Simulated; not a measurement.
TlCl (Pm-3m): G0W0 and the treatment of frequencies and band sums

```yaml
crystal:
  lattice:
    - [3.80000, 0.00000, 0.00000]
    - [0.00000, 3.80000, 0.00000]
    - [0.00000, 0.00000, 3.80000]
  atoms:
    - { symbol: Tl, position: [0.00000, 0.00000, 0.00000] }
    - { symbol: Cl, position: [0.50000, 0.50000, 0.50000] }
```

Held fixed:

```json
{"orbitals": "PBE", "datasets": "soft PAW set, first generation", "k mesh": "4×4×4", "response cutoff": "200 eV", "wave cutoff": "420 eV", "spin-orbit coupling": "off"}
```

The gap is read direct at k = (0, 0, -0.5), linearised, between the Kohn-Sham band edges among the points solved. ε∞ is the electronic dielectric constant on this mesh. Runs with cut sums weigh the q → 0 term analytically. The completed-sum build treats it its own way, which on a coarse mesh shifts the gap as well.

| treatment | KS gap (eV) | G0W0 gap (eV) | ε∞ |
| --- | --- | --- | --- |
| contour deformation, sums cut at 353 empty bands | 2.01 | 3.21 | 5.8 |
| plasmon pole fitted at 15.85i eV, sums cut at 353 empty bands | 2.01 | 3.14 | 5.8 |
| contour deformation, 144 empty bands and completed sums (trial build, its own q → 0 term) | 2.01 | 3.36 | 5.8 |

Farthest from contour deformation, sums cut at 353 empty bands in the G0W0 gap: contour deformation, 144 empty bands and completed sums (trial build, its own q → 0 term) (+0.15 eV). The nearest differs by 0.070 eV.

Soft PAW datasets can miss an all-electron G0W0 gap by more than 5 %. The cell is a model at fixed atoms and needn't be the relaxed known crystal. Points k are given in fractions of the reciprocal vectors. The mesh is coarse, so these are values at the stated settings, not converged ones. Band sums or response are cut, so the gap isn't at its basis limit. Filled d shells converge slowest, and with PAW files the limit can differ from the all-electron one by tenths of an eV. The gap is read on the mesh, and the crystal's band edges can lie off it. Meshes this coarse can overestimate the dielectric constant by a tenth and more.
